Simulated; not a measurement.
Method: DFT PBE, scalar-relativistic, plane waves, PAW. All cells share a 420 eV cutoff and Γ-centred k meshes spaced about 0.3 Å⁻¹ or finer (0.25 for metals, 2π included). No spin polarisation in the final relaxations.

Temperature and zero-point effects are left out. All come from trial cells, and lower structures may exist.

Task: Order these relaxed structures of Mg₅O by energy, lowest first, with the energy over the lowest of them.
A.

```xyz
6
Lattice="-1.5530 1.5530 11.3530 1.5530 -1.5530 11.3530 1.5530 1.5530 -11.3530" Properties=species:S:1:pos:R:3 pbc="T T T"
Mg    0.0000    0.0000    9.0764
Mg    0.0000    0.0000   13.6297
Mg    0.0000    0.0000    0.0000
Mg    0.0000    0.0000    4.5293
Mg    0.0000    0.0000   18.1768
O     0.0000    0.0000   11.3530
```

B.

```xyz
12
Lattice="3.1476 0.0000 0.0000 -1.5738 2.7259 0.0000 0.0000 0.0000 25.5870" Properties=species:S:1:pos:R:3 pbc="T T T"
Mg    0.0000    1.8172   11.5593
Mg    1.5738    0.9086   14.0276
Mg    0.0000    1.8172   16.6134
Mg    1.5738    0.9086   19.1902
Mg    0.0000    1.8172    1.2342
Mg    1.5738    0.9086   24.3528
Mg    0.0000    1.8172   21.7671
Mg    1.5738    0.9086    8.9736
Mg    0.0000    1.8172    6.3967
Mg    1.5738    0.9086    3.8199
O     0.0000    0.0000   12.7935
O     0.0000    0.0000    0.0000
```

C.

```xyz
12
Lattice="3.1261 0.0000 0.0000 -1.5631 2.7073 0.0000 0.0000 0.0000 25.8736" Properties=species:S:1:pos:R:3 pbc="T T T"
Mg    0.0000    0.0000    0.0000
Mg    1.5631    0.9024   23.4128
Mg    0.0000    1.8049    2.4609
Mg    0.0000    1.8049   20.8116
Mg    0.0000    0.0000   18.1847
Mg    1.5631    0.9024    5.0620
Mg    0.0000    0.0000    7.6890
Mg    0.0000    0.0000   12.9368
Mg    1.5631    0.9024   15.5690
Mg    0.0000    1.8049   10.3046
O     1.5631    0.9024    1.2129
O     0.0000    1.8049   24.6607
```

Result: C (0 meV/atom), B (44 meV/atom), A (108 meV/atom). Forms: C P-3m1; B P6_3/mmc; A I4/mmm. Counting Mg atoms around O (those within 1.25 times the shortest such distance or 1.15 times the sum of covalent radii): C has O 6; B has O 6; A has O 6.

With atoms moved at random, P-3m1 and P6_3/mmc came back. Without a clear test, and held by symmetry: I4/mmm. Some structure types and database cells were kept out of the candidates from the start, so a known form may be missing.

Time and hardware: 6 of the runs behind this (PBE cell relaxation; inputs of 6 to 12 atoms) took 12 s to 2.3 min of wall time each (median 41 s), on one thread of Intel Xeon 6975P-C (Granite Rapids). Launch command: `dft run input.yaml --threads 1 --pin off --max-ram 2560MiB --backend cpu --events-out ev --progress --plain --runs-dir out`. The hosts were shared with other jobs. The program was a development build.
